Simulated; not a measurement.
## Mg/AlN/Mg: conductance against the thickness of the layer

How fast does the current through Mg/AlN/Mg fall with each added layer? Both electrodes are Mg hcp(0001); the barrier is AlN wurtzite(0001) (whole bilayers). In the first transport cell, after relaxation, the nearest pair of electrode and barrier is Mg–N at 2.52 Å, at a slant, at the lower face and Mg–Al at 3.10 Å, at a slant, at the upper one. All share a net of side 3.16 Å, which strains the lower electrode by -0.9 % and the barrier by +1.0 %, against typed lattice constants near PBE's. The first steps treat the bulk electrodes alone.

Method: PBE DFT, plane waves, PAW files, in the first sound run; inputs show where later runs differ.

This is a report of a sequence of runs, with most program output left out.

## Step 1: The starting structure

The structure is hexagonal, space group P6_3/mmc (No. 194). The conventional cell has a = 3.160 Å, b = 3.160 Å, c = 5.224 Å, α = 90.00°, β = 90.00°, γ = 120.00°. Mg has 12 Mg at 3.16 to 3.19 Å nearest.

## Step 2: Layer spacing of the electrode

The electrode is held to the junction's net and relaxed along the normal; its spacing is used for the ideal lead layers.

Input file input.yaml:

```yaml
crystal:
  lattice:
    - [3.16, 0.0, 0.0]
    - [-1.58, 2.736640276, 0.0]
    - [0.0, 0.0, 5.2241661442]
  atoms:
    - { symbol: Mg, position: [0.0, 0.0, 0.0] }
    - { symbol: Mg, position: [0.3333333333, 0.6666666667, 0.5] }
kpoints:
  mp_grid: { grid: [12, 12, 6] }
scf:
  occupations: { method: fermi_dirac, width: 0.1 }
  max_iter: 150
hamiltonian:
  xc: pbe
relax:
  f_tol: 0.01
  max_steps: 40
  cell: { fix: [a, b, angles] }
```

The run is started by

```
$ dft run input.yaml --threads 4 --pin off --max-ram 12288MiB --backend cpu --events-out ev --progress --plain --runs-dir out
```

The job ended after 2.4 s (4 threads of Intel Xeon Platinum 8488C (Sapphire Rapids), shared host; peak memory 0.41 GiB).

Step by step:

```
step  energy less that of the first step (eV)  largest force component (eV/Å)  pressure (GPa)  volume (Å³)
   1                                   0.0000                          0.0000            0.64        45.18
   2                                  -0.0006                          0.0000            0.85        44.92
   3                                  -0.0006                          0.0000            0.91        44.85
  4*                                  -0.0006                          0.0000            0.91        44.85
```

Relaxation steps marked * repeat the geometry before them on a plane-wave basis chosen anew for their cell, so energy and pressure can jump there.

Forces are held to the 24 operations that the run works with; a distortion that breaks them can't arise in this run.

| conventional cell, symmetrised | before | after | change |
| --- | --- | --- | --- |
| a (Å) | 3.160 | 3.160 | +0.0 % |
| b (Å) | 3.160 | 3.160 | +0.0 % |
| c (Å) | 5.224 | 5.186 | -0.7 % |
| volume (Å³/atom) | 22.59 | 22.42 | -0.7 % |

The relaxed structure:

```cif
data_structure
_symmetry_space_group_name_H-M 'P 1'
_symmetry_Int_Tables_number 1
_cell_length_a 3.1600
_cell_length_b 3.1600
_cell_length_c 5.1859
_cell_angle_alpha 90.000
_cell_angle_beta 90.000
_cell_angle_gamma 120.000
_cell_volume 44.85
loop_
_atom_site_label
_atom_site_type_symbol
_atom_site_fract_x
_atom_site_fract_y
_atom_site_fract_z
_atom_site_occupancy
Mg1 Mg 0.00000 0.00000 0.00000 1
Mg2 Mg 0.33333 0.66667 0.50000 1
```

Numbers from this step:

```
free energy  : -3847.6173 eV
Fermi energy : 5.827 eV
pressure     : 0.9117 GPa
```

## Step 3: Relaxing the interfaces

System of this step: Mg/AlN/Mg. The cell holds 16 atoms: 8 Mg, 4 N and 4 Al. Cell: a = 3.160 Å, b = 3.160 Å, c = 42.865 Å, α = 90.0°, β = 90.0°, γ = 120.0°. Vacuum lies along c.

Tunnelling depends exponentially on distance, so the interfaces are relaxed first. A short slab in vacuum serves: only the barrier and the layers next to it are taken over, and later cells can add or drop layers in the barrier's middle. The dipole correction removes the field that unlike faces would set up across the vacuum.

Input file input.yaml:

```yaml
crystal:
  lattice:
    - [3.16, 0.0, 0.0]
    - [-1.58, 2.736640276, 0.0]
    - [0.0, 0.0, 42.864706346]
  atoms:
    - { symbol: Mg, position: [0.0, 0.0, 0.1866337293] }
    - { symbol: Mg, position: [0.33333333, 0.66666667, 0.2475715799] }
    - { symbol: Mg, position: [0.0, 0.0, 0.3085094305] }
    - { symbol: Mg, position: [0.33333333, 0.66666667, 0.3694472811] }
    - { symbol: "N", position: [0.66666667, 0.33333333, 0.3968565454] }
    - { symbol: Al, position: [0.0, 0.0, 0.4105831226] }
    - { symbol: "N", position: [0.0, 0.0, 0.455020008] }
    - { symbol: Al, position: [0.66666667, 0.33333333, 0.4687465852] }
    - { symbol: "N", position: [0.66666667, 0.33333333, 0.5131834706] }
    - { symbol: Al, position: [0.0, 0.0, 0.5269100478] }
    - { symbol: "N", position: [0.0, 0.0, 0.5713469332] }
    - { symbol: Al, position: [0.66666667, 0.33333333, 0.5850735104] }
    - { symbol: Mg, position: [0.0, 0.0, 0.6305527189] }
    - { symbol: Mg, position: [0.66666667, 0.33333333, 0.6914905695] }
    - { symbol: Mg, position: [0.0, 0.0, 0.7524284201] }
    - { symbol: Mg, position: [0.66666667, 0.33333333, 0.8133662707] }
kpoints:
  mp_grid: { grid: [8, 8, 1] }
scf:
  occupations: { method: fermi_dirac, width: 0.1 }
  max_iter: 150
hamiltonian:
  xc: pbe
efield:
  axis: 3
  dipole_correction: true
relax:
  f_tol: 0.04
  max_steps: 60
output:
  forces: true
```

The job ended after 21 s (4 threads; peak memory 0.96 GiB; 77 s of CPU time).

The steps of the relaxation:

```csv
step,energy less that of the first step (eV),largest force component (eV/Å)
1,0.0000,3.9828
2,-0.8638,2.2625
3,-1.2602,0.4964
4,-1.4238,0.3251
5,-1.4865,0.0869
6,-1.5002,0.0440
7,-1.5008,0.0113
```

Forces are held to the 6 operations that the run works with; a distortion that breaks them can't arise in this run.

The atoms that moved most (Å):

```csv
atom,dx,dy,dz,length
Mg4,0.000,0.000,-0.660,0.660
Mg14,0.000,0.000,0.588,0.588
Mg13,0.000,0.000,0.580,0.580
Mg16,0.000,0.000,0.568,0.568
Mg15,0.000,0.000,0.567,0.567
Mg3,0.000,0.000,-0.522,0.522
Mg2,0.000,0.000,-0.440,0.440
Mg1,0.000,0.000,-0.423,0.423
```

Numbers from this step:

| Quantity | Value |
| --- | --- |
| free energy | -19085.6102 eV |
| Fermi energy | 4.064 eV |

The largest force component on a free atom ends at 0.011 eV/Å. At one or more of this run's solves the program warned of density in the dipole ramp over its bound, where dipole, forces and levels can be off.

## Step 4: Transmission over a wide range of energy

This step: PBE DFT, plane waves, PAW files; ballistic transmission by layer matching between semi-infinite leads.

System of this step: Mg/AlN/Mg. The cell holds 30 atoms: 22 Mg, 4 N and 4 Al. Cell: a = 3.160 Å, b = 3.160 Å, c = 78.200 Å, α = 90.0°, β = 90.0°, γ = 120.0°. Regions: left electrode, 11 atoms (11 Mg); barrier, 8 atoms (4 N and 4 Al); right electrode, 11 atoms (11 Mg). Vacuum lies along c.

The relaxed core is set between ideal electrode layers (this cell holds 8 atomic planes between the electrodes; where that differs from the relaxed slab, whole periods were copied in or cut out without a new relaxation), which the solver continues as semi-infinite leads. A wide energy window on a coarse mesh (12×12) shows where the Fermi level lies against the barrier's bands; the projected density of states shows how far the metals' states reach in.

Input file input.yaml:

```yaml
crystal:
  lattice:
    - [3.16, 0.0, 0.0]
    - [-1.58, 2.736640276, 0.0]
    - [0.0, 0.0, 78.199616822]
  atoms:
    - { symbol: Mg, position: [0.33333333, 0.66666667, 0.0895145051] }
    - { symbol: Mg, position: [0.0, 0.0, 0.1226723548] }
    - { symbol: Mg, position: [0.33333333, 0.66666667, 0.1558302045] }
    - { symbol: Mg, position: [0.0, 0.0, 0.1889880542] }
    - { symbol: Mg, position: [0.33333333, 0.66666667, 0.2221459039] }
    - { symbol: Mg, position: [0.0, 0.0, 0.2553037536] }
    - { symbol: Mg, position: [0.33333333, 0.66666667, 0.2884616033] }
    - { symbol: Mg, position: [0.0, 0.0, 0.3216194529] }
    - { symbol: Mg, position: [0.33333333, 0.66666667, 0.3547773026] }
    - { symbol: Mg, position: [0.0, 0.0, 0.3879351523] }
    - { symbol: Mg, position: [0.33333333, 0.66666667, 0.4195692386] }
    - { symbol: "N", position: [0.66666667, 0.33333333, 0.4418010603] }
    - { symbol: Al, position: [0.0, 0.0, 0.4500884962] }
    - { symbol: "N", position: [0.0, 0.0, 0.4744482358] }
    - { symbol: Al, position: [0.66666667, 0.33333333, 0.4819855278] }
    - { symbol: "N", position: [0.66666667, 0.33333333, 0.5063958539] }
    - { symbol: Al, position: [0.0, 0.0, 0.5139926261] }
    - { symbol: "N", position: [0.0, 0.0, 0.5384472277] }
    - { symbol: Al, position: [0.66666667, 0.33333333, 0.5465211208] }
    - { symbol: Mg, position: [0.0, 0.0, 0.5785566545] }
    - { symbol: Mg, position: [0.66666667, 0.33333333, 0.6120648477] }
    - { symbol: Mg, position: [0.0, 0.0, 0.6452226974] }
    - { symbol: Mg, position: [0.66666667, 0.33333333, 0.6783805471] }
    - { symbol: Mg, position: [0.0, 0.0, 0.7115383967] }
    - { symbol: Mg, position: [0.66666667, 0.33333333, 0.7446962464] }
    - { symbol: Mg, position: [0.0, 0.0, 0.7778540961] }
    - { symbol: Mg, position: [0.66666667, 0.33333333, 0.8110119458] }
    - { symbol: Mg, position: [0.0, 0.0, 0.8441697955] }
    - { symbol: Mg, position: [0.66666667, 0.33333333, 0.8773276452] }
    - { symbol: Mg, position: [0.0, 0.0, 0.9104854949] }
kpoints:
  mp_grid: { grid: [12, 12, 1] }
scf:
  occupations: { method: fermi_dirac, width: 0.1 }
  max_iter: 150
hamiltonian:
  xc: pbe
output:
  transmission:
    kmesh: [12, 12]
    e_range: [-2, 3]
    de: 0.1
    leads: [[4, 6], [24, 26]]
  dos: { projected: true, e_range: [-6, 5], de: 0.05 }
  write_potential: true
  write_density: true
  volumetric_format: npy
  elf: true
```

Run time: 89 s. Hardware: 4 threads; peak memory 3.5 GiB; 5.5 min of CPU time.

Numbers from this step:

```yaml
free_energy: -46018.8346 eV
fermi_energy: 4.977 eV
level_to_which_the_leads_are_filled: 0 eV from the Fermi level
transmission_at_the_fermi_level_a_spin_zone_mean: 0.002263
channels_of_the_lower_lead: 0.8403
channels_of_the_upper_lead: 0.7569
potential_step_in_the_lower_lead: 24.2 meV
potential_step_in_the_upper_lead: 12.9 meV
```

One spin. Transmission, zone mean against energy, zero at the Fermi level:

```
energy (eV)  transmission, zone mean
      -2.00                  0.00430
      -1.90                  0.00405
      -1.70                  0.00306
      -1.60                  0.00150
      -1.50                  0.00143
      -1.30                   9.8e-4
      -1.20                   9.2e-4
      -1.10                  0.00119
      -0.90                  0.00129
      -0.80                  0.00129
      -0.60                  0.00136
      -0.50                  0.00140
      -0.40                  0.00141
      -0.20                  0.00169
      -0.10                  0.00219
       0.00                  0.00226
       0.20                  0.00307
       0.30                  0.00324
       0.40                  0.00355
       0.60                  0.00460
       0.70                  0.00513
       0.80                  0.00578
       1.00                  0.00767
       1.10                  0.00929
       1.20                   0.0112
       1.40                   0.0157
       1.50                   0.0190
       1.60                   0.0231
       1.80                   0.0355
       1.90                   0.0421
       2.10                   0.0489
       2.20                   0.0643
       2.30                   0.0802
       2.50                    0.130
       2.60                    0.179
       2.70                    0.278
       2.80                    0.365
       2.90                    0.337
       3.00                    0.344
```

One spin. Open channels, zone mean against energy, zero at the Fermi level:

```csv
energy (eV),lower lead,upper lead
-2.00,0.882,0.882
-1.90,0.965,0.965
-1.70,1,1
-1.60,1,1
-1.50,1,1
-1.30,0.965,0.965
-1.20,0.924,0.924
-1.10,1.05,1.05
-0.90,1.05,1.05
-0.80,0.799,0.799
-0.60,0.715,0.757
-0.50,0.757,0.757
-0.40,0.799,0.799
-0.20,0.882,0.882
-0.10,1.09,1.09
0.00,0.840,0.757
0.20,0.924,0.924
0.30,0.896,0.896
0.40,0.979,0.979
0.60,1.27,1.27
0.70,1.19,1.19
0.80,1.19,1.19
1.00,1.35,1.31
1.10,1.23,1.23
1.20,1.23,1.23
1.40,1.27,1.27
1.50,1.23,1.23
1.60,1.23,1.23
1.80,1.30,1.30
1.90,1.30,1.30
2.10,1.34,1.34
2.20,1.38,1.34
2.30,1.47,1.47
2.50,1.55,1.55
2.60,1.55,1.55
2.70,1.51,1.51
2.90,1.53,1.53
3.00,1.61,1.61
```

Transmission over k1 and k2. At 0.0000 eV from the Fermi level; zeros and values more than six decades under the largest are shown at that floor.

log10 of the mean of each cell; the least values stand at a floor. Values, 12 rows by 12 columns:
```
-2.2 -7.2 -3.6 -4.2 -4.2 -3.6 -7.2 -2.2 -7.2 -7.2 -7.2 -7.2
-7.2 -3.6 -3.1 -7.2 -7.2 -7.2 -3.1 -3.6 -7.2 -7.2 -3.1 -7.2
-3.5 -4.2 -7.2 -3.7 -4.9 -4.9 -3.7 -7.2 -4.2 -3.5 -7.2 -7.2
-7.2 -4.2 -7.2 -4.9 -3.0 -2.6 -3.0 -4.9 -7.2 -4.2 -7.2 -7.2
-2.2 -3.6 -7.2 -4.9 -2.6 -1.7 -1.7 -2.6 -4.9 -7.2 -3.6 -2.2
-2.0 -7.2 -3.1 -3.7 -3.0 -1.7 -1.2 -1.7 -3.0 -3.7 -3.1 -7.2
-2.2 -2.2 -3.6 -7.2 -4.9 -2.6 -1.7 -1.7 -2.6 -4.9 -7.2 -3.6
-7.2 -7.2 -7.2 -4.2 -7.2 -4.9 -3.0 -2.6 -3.0 -4.9 -7.2 -4.2
-3.5 -7.2 -7.2 -3.5 -4.2 -7.2 -3.7 -4.9 -4.9 -3.7 -7.2 -4.2
-7.2 -7.2 -3.1 -7.2 -7.2 -3.6 -3.1 -7.2 -7.2 -7.2 -3.1 -3.6
-2.2 -7.2 -7.2 -7.2 -7.2 -2.2 -7.2 -3.6 -4.2 -4.2 -3.6 -7.2
-2.0 -2.2 -7.2 -3.5 -7.2 -2.2 -2.0 -2.2 -7.2 -3.5 -7.2 -2.2
```
Columns: k1 (b1) from -0.5 to 0.417; rows upwards: k2 (b2) from -0.5 to 0.417.

Open channels of the lower lead over k1 and k2. At 0.0000 eV from the Fermi level.

Values, 12 rows by 12 columns:
```
2.00 0.00 1.00 1.00 1.00 1.00 0.00 2.00 2.00 0.00 0.00 2.00
0.00 1.00 1.00 0.00 0.00 0.00 1.00 1.00 0.00 0.00 3.00 0.00
1.00 1.00 0.00 1.00 1.00 1.00 1.00 0.00 1.00 1.00 0.00 0.00
0.00 1.00 0.00 1.00 1.00 1.00 1.00 1.00 0.00 1.00 0.00 2.00
2.00 1.00 0.00 1.00 1.00 1.00 1.00 1.00 1.00 0.00 1.00 2.00
2.00 0.00 1.00 1.00 1.00 1.00 1.00 1.00 1.00 1.00 1.00 0.00
2.00 2.00 1.00 0.00 1.00 1.00 1.00 1.00 1.00 1.00 0.00 1.00
0.00 2.00 0.00 1.00 0.00 1.00 1.00 1.00 1.00 1.00 0.00 1.00
1.00 0.00 0.00 1.00 1.00 0.00 1.00 1.00 1.00 1.00 0.00 1.00
0.00 0.00 3.00 0.00 0.00 1.00 1.00 0.00 0.00 0.00 1.00 1.00
2.00 2.00 0.00 0.00 2.00 2.00 0.00 1.00 1.00 1.00 1.00 0.00
2.00 2.00 0.00 1.00 0.00 2.00 2.00 2.00 0.00 1.00 0.00 2.00
```
Columns: k1 (b1) from -0.5 to 0.417; rows upwards: k2 (b2) from -0.5 to 0.417.

Projected DOS an atom over height of the atomic layer and energy from the Fermi level. Layers: Mg Mg Mg Mg Mg Mg Mg Mg Mg Mg Mg N Al N Al N Al N Al Mg Mg Mg Mg Mg Mg Mg Mg Mg Mg Mg; projections on atoms miss part of the total, and the computed bands can run out at the top of the range; a column is the mean of 2 neighbouring layers, the last of those left over.

Values in states/eV, 22 rows by 15 columns, each cell a mean:
```
0.01 0.01 0.01 0.01 0.01 0.04 0.10 0.11 0.12 0.11 0.01 0.01 0.01 0.01 0.00
0.01 0.02 0.02 0.02 0.02 0.07 0.18 0.18 0.17 0.13 0.01 0.01 0.02 0.01 0.01
0.02 0.03 0.04 0.04 0.04 0.12 0.27 0.31 0.28 0.19 0.04 0.03 0.04 0.03 0.02
0.04 0.05 0.05 0.06 0.06 0.17 0.39 0.42 0.37 0.23 0.06 0.05 0.05 0.05 0.03
0.07 0.07 0.07 0.07 0.07 0.18 0.38 0.33 0.21 0.20 0.06 0.07 0.07 0.07 0.06
0.09 0.08 0.07 0.08 0.09 0.14 0.21 0.08 0.09 0.22 0.09 0.09 0.08 0.09 0.09
0.10 0.09 0.10 0.09 0.09 0.10 0.12 0.03 0.06 0.20 0.10 0.09 0.09 0.09 0.11
0.12 0.10 0.09 0.08 0.10 0.10 0.08 0.02 0.06 0.18 0.08 0.09 0.09 0.10 0.12
0.16 0.14 0.14 0.16 0.14 0.12 0.05 0.01 0.06 0.24 0.14 0.15 0.14 0.14 0.15
0.12 0.13 0.15 0.16 0.13 0.10 0.03 0.01 0.05 0.24 0.19 0.14 0.15 0.13 0.13
0.13 0.13 0.12 0.12 0.14 0.11 0.03 0.01 0.04 0.18 0.14 0.15 0.14 0.13 0.13
0.19 0.15 0.14 0.14 0.14 0.13 0.02 0.01 0.04 0.17 0.11 0.12 0.13 0.14 0.18
0.25 0.20 0.21 0.20 0.17 0.16 0.01 0.01 0.07 0.22 0.17 0.21 0.21 0.20 0.25
0.28 0.26 0.25 0.24 0.22 0.16 0.01 0.01 0.08 0.23 0.26 0.27 0.25 0.27 0.29
0.32 0.30 0.29 0.30 0.27 0.16 0.02 0.02 0.07 0.21 0.31 0.28 0.28 0.29 0.31
0.30 0.28 0.29 0.30 0.29 0.14 0.06 0.10 0.15 0.19 0.29 0.29 0.29 0.28 0.30
0.28 0.26 0.27 0.28 0.28 0.35 0.38 0.50 0.52 0.21 0.25 0.28 0.28 0.26 0.29
0.26 0.26 0.26 0.25 0.26 0.97 0.87 0.95 0.75 0.23 0.26 0.26 0.26 0.26 0.26
0.23 0.28 0.26 0.27 0.27 0.81 0.86 0.98 0.73 0.25 0.26 0.27 0.26 0.27 0.23
0.21 0.22 0.22 0.22 0.23 0.56 0.57 0.51 0.57 0.21 0.23 0.22 0.23 0.23 0.21
0.18 0.21 0.21 0.21 0.21 0.48 0.60 0.51 0.57 0.22 0.21 0.21 0.21 0.20 0.18
0.15 0.16 0.15 0.15 0.15 0.28 0.38 0.34 0.35 0.14 0.16 0.15 0.15 0.15 0.15
```
Columns: height of the atomic layer (Å) from 8.3 to 69.9 (not evenly spaced); rows upwards: energy from the Fermi level (eV) from -6 to 5.

Valence density in the ca plane at fractional y = 0.000, with atoms of Mg and Al and N within 0.2 Å of it. It is the smooth field of the valence electrons, not physical close to the nuclei.

Ten steps, logarithmic in the rise over the least value, from '0' (0 e/Å³) to '9' (24 e/Å³), each cell a mean:
```
40000000000378610000000000001245541000000013
10000000000023100000000011000123321000110011
00000000000000000000000111100011110001111000
00000000000000000000000122100000000001221000
00000000000000000000000122100001100001221000
00000000000000000000000111100112211001111001
20000000000156400000000000001234431000000012
51000000000499710000000000001355542000000013
```
Columns run along c (16.0 Å, from fractional 0.33 to 0.53 of the cell), rows up along a (3.2 Å). Atoms in or near the plane, at fractional coordinates: Mg at (0.39, 0.00), Al at (0.45, 0.00), N at (0.47, 0.00), Al at (0.51, 0.00).

ELF in the ca plane at fractional y = 0.000, with atoms of Mg and Al and N within 0.2 Å of it. It is the smooth field of the valence electrons, not physical close to the nuclei.

Ten even steps from '0' (0.02) to '9' (0.87), each cell a mean:
```
77777640344316997421210007984785101000189758
65555652022027874222454214789984114541158999
42012565311256520014678621357752146885213677
30001456665555300015788631012211257886200122
31001466544456410014788631134431257886201344
54224563100147742113577422579973135774136898
77666641244116886322231006998985112210179889
77777640333316998521100007971585100000199516
```
Columns run along c (16.0 Å, from fractional 0.34 to 0.55 of the cell), rows up along a (3.2 Å). Atoms in or near the plane, at fractional coordinates: Mg at (0.39, 0.00), Al at (0.45, 0.00), N at (0.47, 0.00), Al at (0.51, 0.00), N at (0.54, 0.00).

Electrostatic potential energy in the ca plane at fractional y = 0.000, with atoms of Mg and Al and N within 0.2 Å of it. With pseudopotentials it is smooth inside the atoms' cores, unlike the true potential.

Ten even steps from '0' (-50 eV) to '9' (7 eV), each cell a mean:
```
99999998400489999999867877830279997678677203
99999999765799999999976668987899999766789878
99889999999999998899998889999888999988999998
98889999999999988899999999998778999999999987
99889999999999988899999999999878999999999988
99999999888899999999987779999899999877899999
99999998622689999999876667863589998666688536
99999998300289999999868876710179997688776001
```
Columns run along c (16.0 Å, from fractional 0.34 to 0.55 of the cell; values clipped at the 3rd and 97th percentile), rows up along a (3.2 Å). Atoms in or near the plane, at fractional coordinates: Mg at (0.39, 0.00), Al at (0.45, 0.00), N at (0.47, 0.00), Al at (0.51, 0.00), N at (0.54, 0.00).

At the Fermi level the transmission is 0.0023, as a zone mean for one spin on this coarse mesh. At the Fermi level the layers of this cell's barrier hold from 0.0044 to 0.21 states an eV and atom. In the worse lead the potential repeats within 24.2 meV, which the program lets pass.

[end of part 1 of 3]

[Logs are printed without paths, hosts, clocks, repeated set-up lines and the standing remarks that a program may print on its own settings, such as how far it seeks lower states.]

[Hosts, paths, dates, database ids (printed as entryN), source tags and the programs' standing remarks are cut or masked in the printed files.]
